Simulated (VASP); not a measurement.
GeSe (strained rocksalt), r²SCAN single-point calculation: the unnamed code's output and VASP's

```
Ge Se
1.0
     0.03527    2.81805    2.81805
     2.81805    0.03527    2.81805
     2.81805    2.81805    0.03527
Ge Se
1 1
Direct
  0.00000 0.00000 0.00000
  0.50000 0.50000 0.50000
```

The unnamed code printed

```
SCF 1 converged in 6 iterations: F = -9781.301950 eV  dr2 = 8.80e-8
  Residual-converged pass: ⟨swp⟩=1.0  Hψ=1495  notcnv=0  max |occ|·‖R‖ = 7.1e-9 eV (tolerance 1.0e-8 eV)  dr2=8.80e-8  dr2_τ=2.02e-9  dr2_onsite=1.33e-8  max |Δocc| = 8.4e-11
  greatest PAW one-centre occupation: 1.000 electrons in one spin orbital (limit 2), on the Se atom at site 1 (counted from 0), in its partial waves of l = 2
NSCF: frozen V_eff on 8 k-points
SCF converged after 6 iterations
Free energy (F): -9781.301950 eV
Harris-Foulkes:  -9781.301950 eV  (|F-HF|=2.66e-8)
Internal energy: -9781.301737 eV  (E = F + TS)
E sigma→0 (E₀):  -9781.301843 eV
Entropy (-TS):   -0.000213 eV (-0.107 meV/atom)
Fermi energy:    9.948404 eV
--- Per-component energies (eV) ---
  E_band       = -523.760316
  E_kinetic    = 227.407654
  E_local      = -4527.845706  (includes V_loc(G=0)·N_el)
  E_nonlocal   = -180.510846
  E_hartree    = 2114.545362
  E_xc         = -167.044912
  E_vxc        = -173.338612  (∫ρ·V_xc dr)
  E_paw        = -3953.210211  (= ΣΔE_a)
  E_vpaw       = -107.683441  (= ΣTr[D̂ρ^β])
  E_aug_tail   = -0.000198  (compensation charges beyond the density's cutoff)
  E_vtau       = 9.122084  (kinetic-family band-sum trace: ∫τ·v_τ [+ j·A + Jᵃ·Aᵃ] dr)
  E_ewald      = -3291.792344
  E_core_change = -2.850536  (= ΣΔE_core)
  E_smearing   = -0.000213  (= −TS)
  E_closure    = 0.000000  (closes the sum)
  Σ components = -9781.301950   (vs F -9781.301950, Δ=0.00e0)
--- Forces (eV/Å), atoms counted from 1 ---
  atom   1  Ge    -0.00000000     0.00000000    -0.00000000
  atom   2  Se     0.00000000     0.00000000     0.00000000
  max |Σ_I F_I| component: 1.68e-29 eV/Å
--- Stress (GPa, compression-positive) ---
        0.666580      -0.333300      -0.333300
       -0.333300       0.666580      -0.333300
       -0.333300      -0.333300       0.666580
  P = ⅓ Tr σ = 0.6666 GPa (6.666 kbar)
--- Band table (eV; the first three rows and the last of 65) ---
  k-point 0: bands = ["-39.3201", "-39.3201", "-39.3186", "-39.3136", "-39.3136", "-16.1905", "-16.1905", "-16.1859", "-16.1845", "-16.1845", "-5.9777", "4.2340", "6.9761", "7.1869", "7.1869", "13.9971", "13.9971", "14.0840", "15.9298"]
  k-point 1: bands = ["-39.3201", "-39.3201", "-39.3186", "-39.3135", "-39.3135", "-16.1909", "-16.1909", "-16.1853", "-16.1843", "-16.1838", "-5.8122", "3.3588", "7.0178", "7.1938", "7.7667", "13.1448", "13.1592", "13.2796", "16.1755"]
  k-point 2: bands = ["-39.3201", "-39.3200", "-39.3185", "-39.3135", "-39.3134", "-16.1922", "-16.1920", "-16.1842", "-16.1834", "-16.1819", "-5.3480", "1.7848", "7.0983", "7.2402", "8.6121", "11.7477", "11.7863", "11.9796", "16.7241"]
  k-point 64: bands = ["-39.3199", "-39.3199", "-39.3185", "-39.3135", "-39.3135", "-16.1935", "-16.1935", "-16.1847", "-16.1802", "-16.1802", "-4.4365", "-0.3620", "7.4742", "7.4742", "10.0873", "10.1297", "10.4488", "10.4488", "19.7309"]
```

Datasets and cutoffs are each program's own. VASP's cell holds 20 valence electrons and the unnamed code's 30. The unnamed code's stress includes a Pulay correction; VASP's doesn't.

Problem. What does VASP give for the same cell and level of theory?

Solution. gap between bands v and c -0.16 eV (bands overlap: a metal); least direct gap 0.04 eV; pressure 0.6 GPa.

From OUTCAR

```
k-points           NKPTS =     65   k-points in BZ     NKDIM =     65   number of bands    NBANDS=     17

   NELECT =      20.0000    total number of electrons

   dimension x,y,z NGX =    30 NGY =   30 NGZ =   30
   dimension x,y,z NGXF=    60 NGYF=   60 NGZF=   60

  energy-cutoff  :      520.00
  volume of cell :       43.92
      direct lattice vectors                 reciprocal lattice vectors
     0.035272316  2.818053975  2.818053975    -0.180793802  0.178558861  0.178558861
     2.818053975  0.035272316  2.818053975     0.178558861 -0.180793802  0.178558861
     2.818053975  2.818053975  0.035272316     0.178558861  0.178558861 -0.180793802

 k-points in reciprocal lattice and weights: KPOINTS created by Atomic Simulation Env
   0.00000000  0.00000000  0.00000000       0.002
   0.12500000  0.00000000  0.00000000       0.012
   0.25000000  0.00000000  0.00000000       0.012
   0.37500000  0.00000000  0.00000000       0.012
   0.50000000  0.00000000  0.00000000       0.006
   0.12500000  0.12500000  0.00000000       0.012
   0.25000000  0.12500000  0.00000000       0.023
   0.37500000  0.12500000  0.00000000       0.023
   ...

 E-fermi :   5.4654

 k-point     1 :       0.0000    0.0000    0.0000
  band No.  band energies     occupation
      1     -20.7149      2.00000
      2     -20.7149      2.00000
      3     -20.7087      2.00000
      4     -20.7074      2.00000
      5     -20.7074      2.00000
      6     -10.4598      2.00000
      7      -0.2554      2.00000
      8       2.4948      2.00000
      9       2.7056      2.00000
     10       2.7056      2.00000
     11       9.5141      0.00000
     12       9.5141      0.00000
     13       9.6008      0.00000
     14      11.4482      0.00000
     15      11.7295      0.00000
     16      11.7295      0.00000
     17      14.0003      0.00000

 k-point     2 :       0.1250    0.0000    0.0000
  band No.  band energies     occupation
      1     -20.7153      2.00000
      2     -20.7152      2.00000
      3     -20.7081      2.00000
      4     -20.7072      2.00000
      5     -20.7067      2.00000
      6     -10.2945      2.00000
      7      -1.1282      2.00000
      8       2.5368      2.00000
      9       2.7127      2.00000
     10       3.2839      2.00000
     11       8.6629      0.00000
     12       8.6768      0.00000
     13       8.7961      0.00000
     14      11.6926      0.00000
     15      11.9136      0.00000
     16      12.1730      0.00000
     17      15.2847      0.00000

 k-point     3 :       0.2500    0.0000    0.0000
  band No.  band energies     occupation
      1     -20.7165      2.00000
      2     -20.7163      2.00000
      3     -20.7071      2.00000
      4     -20.7063      2.00000
      5     -20.7049      2.00000
      6      -9.8308      2.00000
      7      -2.6995      2.00000
      8       2.6179      2.00000
      9       2.7598      2.00000
     10       4.1288      2.00000
     11       7.2666      0.00000
     12       7.3055      0.00000
     13       7.4954      0.00000
     14      12.2393      0.00000
     15      13.1208      0.00000
     16      13.4047      0.00000
     17      17.9131      0.00000

 k-point     4 :       0.3750    0.0000    0.0000
  band No.  band energies     occupation
      1     -20.7178      2.00000
      2     -20.7175      2.00000
      3     -20.7067      2.00000
      4     -20.7045      2.00000
      5     -20.7030      2.00000
      6      -9.2126      2.00000
      7      -4.1166      2.00000
      8       2.7617      2.00000
      9       2.8638      2.00000
     10       4.7852      2.00000
     11       6.1728      0.00000
     12       6.2717      0.00000
     13       6.3604      0.00000
     14      13.6902      0.00000
     15      15.0089      0.00000
     16      15.3169      0.00000
     17      18.3946      0.00000

 k-point     5 :       0.5000    0.0000    0.0000
  band No.  band energies     occupation
      1     -20.7184      2.00000
      2     -20.7180      2.00000
      3     -20.7066      2.00000
      4     -20.7037      2.00000
      5     -20.7021      2.00000
      6      -8.8664      2.00000
      7      -4.7469      2.00000
      8       2.8522      2.00000
      9       2.9324      2.00000
     10       5.4097      1.88353
     11       5.4742      0.78234
     12       5.8063      0.00000
     13       5.8756      0.00000
     14      15.3358      0.00000
     15      16.5580      0.00000
     16      17.2352      0.00000
     17      17.4514      0.00000

 ...

  Total        0.1572388      0.1572388      0.1572388     -0.0901156     -0.0901156     -0.0901156
  in kB        5.7361881      5.7361881      5.7361881     -3.2874818     -3.2874818     -3.2874818
  external PRESSURE =       5.7361881 kB  Pullay stress =       0.0000000 kB

 POSITION                                       TOTAL-FORCE (eV/Angst)
 -----------------------------------------------------------------------------------
      0.00000      0.00000      0.00000         0.000000     -0.000000      0.000000
      2.83569      2.83569      2.83569        -0.000000      0.000000     -0.000000
 -----------------------------------------------------------------------------------
    total drift:                               -0.000000      0.000000      0.000000

  FREE ENERGIE OF THE ION-ELECTRON SYSTEM (eV)
  ---------------------------------------------------
  free  energy   TOTEN  =       -28.4562591549 eV

  energy  without entropy=      -28.4560494969  energy(sigma->0) =      -28.45615433
```

Time and hardware: the r2SCAN single point behind this (2 atoms in its input) took 2.8 min of wall time on one MPI rank of Intel Xeon Platinum 8488C. Launch command: `mpirun -np 1 vasp_std`. The host was shared with other jobs.
